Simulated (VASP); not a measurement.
## VASP inputs for GeSe (strained rocksalt)

INCAR

```
LASPH = .TRUE.
ISMEAR = -1
PREC = Accurate
LCHARG = .FALSE.
NSW = 0
LWAVE = .FALSE.
NBANDS = 17
SIGMA = 0.02
EDIFF = 1E-7
ENCUT = 520
ISIF = 2
NELM = 120
IBRION = -1
LREAL = .FALSE.
GGA = PE
```

KPOINTS

```
KPOINTS created by Atomic Simulation Environment
0
Gamma
8 8 8
0 0 0
```

KPOINTS_OPT

```
special points
8
Reciprocal
0.0000000000 0.0000000000 0.0000000000 1
0.5000000000 0.0000000000 0.5000000000 1
0.6250000000 0.2500000000 0.6250000000 1
0.3750000000 0.3750000000 0.7500000000 1
0.5000000000 0.5000000000 0.5000000000 1
0.5000000000 0.2500000000 0.7500000000 1
0.4900720000 -0.4950360000 -0.4903970000 1
-0.0208330000 -0.0048830000 0.4851890000 1
```

POSCAR

```
Ge Se
 1.0000000000000000
     0.0352723156000000    2.8180539752999998    2.8180539752999998
     2.8180539752999998    0.0352723156000000    2.8180539752999998
     2.8180539752999998    2.8180539752999998    0.0352723156000000
 Ge  Se
   1   1
Cartesian
  0.0000000000000000  0.0000000000000000  0.0000000000000000
  2.8356901331000004  2.8356901331000004  2.8356901331000004
```

VASP ran with the recommended PBE PAW datasets (20 valence electrons in the cell).

Task: What does this run give?

Result: gap between bands v and c -0.17 eV (bands overlap: a metal); least direct gap 0.00 eV; pressure 2.1 GPa.

Band v is the last that the valence electrons fill when counted band by band, and c is the next. Levels in eV from the top of v:

```tsv
point	v−1	v	c	c+1
Γ	-2.45	-2.45	3.91	3.91
X	-4.48	-4.32	2.60	5.47
K	-3.78	-3.25	3.38	3.49
L	-2.20	-0.03	0.14	0.54
W	-5.74	-1.12	0.94	5.34
```

Cost: the PBE single point behind this (2 atoms in its input) needed 45 s on one MPI rank of Intel Xeon Platinum 8488C. The command was `mpirun -np 1 vasp_std`. The host was shared, so the time is rough.
